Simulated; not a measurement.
## What relativity does to MgAu

```
Mg Au
1.0
     3.30479    0.00000    0.00000
     0.00000    3.30479    0.00000
     0.00000    0.00000    3.30479
Mg Au
1 1
Cartesian
  1.6524 1.6524 1.6524
  0.0000 0.0000 0.0000
```

The cell comes from a relaxation on PAW files under the same functional, begun from a database entry that needn't be the ground state.

All-electron LAPW under PBE, with a Γ-centred 13×13×13 k mesh, Fermi–Dirac smearing of 0.05 eV, no spin polarisation. The basis error target is 0.5 meV/atom. The same cell is solved at each level of relativity (Schrödinger's equation, the scalar-relativistic one, Dirac's), and each level may then relax the cell.

The elements are taken as Au fcc, Mg hcp, each relaxed on PAW files under the same functional and computed by the same method as the compound; zero-point and thermal terms are left out. Formation energies keep the scalar-relativistic cells of compound and elements, so at the other levels neither side is at rest.

```
                   level  P at the cell (GPa)  gap (eV)  ΔE(formation) at the fixed cells (eV/atom)  relaxed V (Å³/atom)
     scalar-relativistic                -0.02      0.00                                      -0.608                18.05
        non-relativistic                    ?      0.00                                           ?                20.64
with spin–orbit coupling                -0.75      0.00                                      -0.609                17.88
```

Question: What belongs in the row "non-relativistic", column "P at the cell (GPa)"?

Answer: 10.72.

Question: Give the missing entry: row "non-relativistic", column "ΔE(formation) at the fixed cells (eV/atom)".

Answer: -0.251.

Question: Does scalar relativity shrink or swell this crystal?

Answer: It shrinks it by 12.5 % in volume against the non-relativistic cell.

Question: How do the Löwdin populations move when relativity is switched off?

Answer: Mg 3s 1.10 → 1.15, Au 6s 1.50 → 1.33, Au 5d 9.83 → 9.88 electrons an atom. The projections hold only the shells that the free atoms fill, so charge of other character is partly counted to these shells and partly left out.

Run times: 6 timed runs behind this (inputs of 2 atoms) took 13 s to 6.4 min of wall time each (median 34 s), on one thread of Intel Xeon 6975P-C (Granite Rapids). Launch command: `dft run input.yaml --threads 1 --pin off --max-ram 2048MiB --backend cpu --events-out ev --progress --plain --runs-dir out`. The hosts were shared, and the program was a development build.
